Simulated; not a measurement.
**LuCuSi$_{3}$ in the program, relaxation**

The command:

```bash
dft run input.yaml --threads 2 --pin off --max-ram 3584MiB --backend cpu --events-out ev --progress --plain --runs-dir out
```

Input:

```yaml
crystal:
  lattice:
    - [0.0, 4.132515, 0.0]
    - [5.803146, -2.066258, 0.0]
    - [2.937998, 0.0, -7.720535]
  atoms:
    - { symbol: Lu, position: [0.0, 0.0, 0.5] }
    - { symbol: Lu, position: [0.0, 0.0, 0.0] }
    - { symbol: Cu, position: [0.3893, 0.7786, 0.8058] }
    - { symbol: Cu, position: [0.6107, 0.2214, 0.1942] }
    - { symbol: Si, position: [0.7504, 0.5008, 0.875] }
    - { symbol: Si, position: [0.2496, 0.4992, 0.125] }
    - { symbol: Si, position: [0.25, 0.5, 0.6249] }
    - { symbol: Si, position: [0.75, 0.5, 0.3751] }
    - { symbol: Si, position: [0.389, 0.778, 0.3053] }
    - { symbol: Si, position: [0.611, 0.222, 0.6947] }
  symmetry: { tolerance: 0.0003 }
kpoints:
  mp_grid: { grid: [5, 5, 3], shift: [0, 0, 0] }
magnetization:
  spin_polarized: false
scf:
  occupations: { method: cold, width: 0.0105 }
  lower_state_search: "off"
hamiltonian:
  pseudopotentials: { kind: paw }
  xc: pbe
basis:
  ecutwfc: 420
  fft_grid_basis: typed
relax:
  max_steps: 80
  f_tol: 0.03
output:
  forces: true
  stress: true
  eigenvalues: true
  populations: true
  elf: true
  write_potential: true
  volumetric_format: npy
  dos:
    e_range: [-12, 8]
    de: 0.05
    projected: { site_lists: { Cu: [Cu], Lu: [Lu], Si: [Si] } }
  bader: false
checkpoint:
  read: saved_state
```

Origin of the cell: a known structure type with other elements, at an estimated volume, so it need not be a known compound.

The saved state is a converged single point of the same cell.

Steps:

```tsv
step	ΔF (meV/atom)	max force component (eV/Å)	SCF iterations	step was
1	0.0	0.287	8	accepted
2	-4.8	0.196	6	accepted
3	-15.2	0.283	8	accepted
4	-20.1	0.341	7	accepted
5	-23.2	0.234	8	accepted
6	-27.5	0.066	6	accepted
7	-28.7	0.045	8	accepted
8	-29.2	0.048	8	accepted
9	-32.6	0.298	8	accepted
10	-49.5	0.285	7	accepted
11	-56.6	0.518	7	accepted
12	-65.0	0.164	7	accepted
13	-66.0	0.072	7	accepted
14	-66.2	0.014	7	accepted
```

Before:

Space group C2/m (No. 12); the run's cell has a = 4.133 Å, b = 6.160 Å, c = 8.261 Å, α = 70.42°, β = 90.00°, γ = 109.60°. Shortest distances: Cu–Si 2.40 Å, Si–Si 2.56 Å, Cu–Lu 3.16 Å, Lu–Si 3.16 Å.

After:

Space group C2/m (No. 12); the run's cell has a = 4.133 Å, b = 6.160 Å, c = 8.261 Å, α = 70.42°, β = 90.00°, γ = 109.60°. Shortest distances: Cu–Si 2.39 Å, Si–Si 2.41 Å, Lu–Si 2.89 Å, Cu–Lu 3.39 Å.

```xyz
10
Lattice="0.0000 4.1325 0.0000 5.8031 -2.0663 0.0000 2.9380 0.0000 -7.7205" Properties=species:S:1:pos:R:3 pbc="T T T"
Lu    1.4690    0.0000   -3.8603
Lu    0.0000    0.0000    0.0000
Cu    6.0542    0.0000   -6.2608
Cu    2.6870    2.0663   -1.4597
Si    4.8968    2.0663   -6.6244
Si    3.8444    0.0000   -1.0961
Si    4.9626    0.0000   -4.0885
Si    3.7786    2.0663   -3.6321
Si    6.1560    0.0000   -1.9909
Si    2.5852    2.0663   -5.7296
```

* Free energy lowered by: 66.2 meV/atom
* Final pressure: -5.27 GPa
* Relaxation steps listed: 14

Caveats: no moments, though an odd count or open d shells may carry them; no spin-orbit coupling, though heavy elements are present; the SCF threshold is looser than advised for a stress; the k mesh is coarse if the cell is a metal; the relaxation held the start's symmetry, so the end may be a saddle point.

It ran for 250 s of wall time on 2 CPU thread(s) of a shared host, from a saved density.
